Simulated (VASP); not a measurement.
Write the native input for VASP 6.6.1 that does the following.

- Task: relaxation of the atoms
- Functional: PBE
- Dispersion: D3(BJ)
- Potentials or basis: VASP PAW PBE potentials, release 64 (Nb_sv)
- Cutoff: 520 eV
- k mesh: 12 × 12 × 1
- Occupations: methfessel-paxton, width 0.1 eV
- Spin: no spin polarisation
- Dipole correction: yes
- Atoms held fixed (from 0): [0]
- Further INCAR settings: ALGO = Fast; EDIFF = 1e-07; IBRION = 2; EDIFFG = -0.02; NSW = 90

The structure of Nb lies in POSCAR:

```
Nb
1.0
    2.8274517300      0.0000000000      0.0000000000
   -0.9424839100      2.6657470100      0.0000000000
    0.0000000000      0.0000000000     28.5382430600
Nb
4
Selective dynamics
Direct
    0.0000000000      0.0000000000      0.3786576200  F F F
    0.5000000000      0.5000000000      0.4595513800  T T T
    0.0000000000      0.0000000000      0.5404486200  T T T
    0.5000000000      0.5000000000      0.6213423800  T T T
```

The cell was built by a generator and needn't be a form met in nature.

One way to write it, as run:

INCAR

```
ALGO = Fast
DIPOL = 0.5 0.5 0.500
EDIFF = 1E-7
EDIFFG = -0.02
ENCUT = 520
GGA = PE
IBRION = 2
IDIPOL = 3
ISIF = 2
ISMEAR = 1
IVDW = 12
KPAR = 2
LASPH = T
LCHARG = F
LDIPOL = T
LREAL = F
LWAVE = F
NELM = 120
NSW = 90
PREC = Accurate
SIGMA = 0.1
```

KPOINTS

```
k-points
0
Gamma
  12 12 1
```

Potentials or basis: VASP PAW PBE potentials, release 64 (Nb_sv).

Command:

```sh
$ cat potpaw_PBE.64/Nb_sv/POTCAR > POTCAR
$ mpirun -np 2 vasp_std > vasp.out
```

It gave:

```yaml
Energy_gained_by_relaxing: 4.0 meV/atom
Ionic_steps: 11
Band_gap_on_the_k_mesh: none (metal or under the smearing width)
Dispersion_energy_per_atom: -0.563 eV
```

It took 50 min on 2 MPI ranks on Intel(R) Xeon(R) Platinum 8488C (Sapphire Rapids), with other jobs on the host, peak memory 0.55 GiB a rank.
